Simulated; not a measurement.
Method: DFT PBE, scalar-relativistic, plane waves, PAW. Settings: cutoff 420 eV, Γ-centred meshes spaced at most about 0.3 Å⁻¹, and about 0.25 Å⁻¹ or finer for metals (2π included), Gaussian smearing. No spin polarisation.

All energies are static (0 K, no zero-point motion).

Question: Order these relaxed structures of Hf3AlN4 by energy, lowest first, with the energy over the lowest of them.
A.

Space group P4/mmm (No. 123). a = 3.171 Å, b = 3.171 Å, c = 8.874 Å, α = 90.00°, β = 90.00°, γ = 90.00°
```csv
atom,site,symmetry,x,y,z
Hf,2g,4mm,0.0000,0.0000,0.7501
Hf,1d,4/mmm,0.5000,0.5000,0.5000
Al,1c,4/mmm,0.5000,0.5000,0.0000
N,1a,4/mmm,0.0000,0.0000,0.0000
N,2h,4mm,0.5000,0.5000,0.2274
N,1b,4/mmm,0.0000,0.0000,0.5000
```

B.

Space group P-6m2 (No. 187). a = 3.095 Å, b = 3.095 Å, c = 10.800 Å, α = 90.00°, β = 90.00°, γ = 120.00°
```json
{"atom": "Hf", "site": "1f", "symmetry": "-6m2", "x": "0.6667", "y": "0.3333", "z": "0.5000"}
{"atom": "Hf", "site": "2h", "symmetry": "3m.", "x": "0.3333", "y": "0.6667", "z": "0.7534"}
{"atom": "Al", "site": "1e", "symmetry": "-6m2", "x": "0.6667", "y": "0.3333", "z": "0.0000"}
{"atom": "N", "site": "2g", "symmetry": "3m.", "x": "0.0000", "y": "0.0000", "z": "0.6267"}
{"atom": "N", "site": "2g", "symmetry": "3m.", "x": "0.0000", "y": "0.0000", "z": "0.1154"}
```

Answer: A (0 meV/atom), B (121 meV/atom). Counting N atoms around Al and Hf (those within 1.25 times the shortest such distance or 1.15 times the sum of covalent radii; a plus sign parts nearer from farther groups): A has Hf 6, Al 2+4; B has Hf 6, Al 6. Both come from invented guesses.

These runs have no spin–orbit coupling, which can matter for Hf. A magnetic state wasn't ruled out in cells without spin, among them P4/mmm, P-6m2. Cells relaxed within their symmetry can be saddle points. Some candidate types were left out of the draw beforehand, so a known form may be missing.
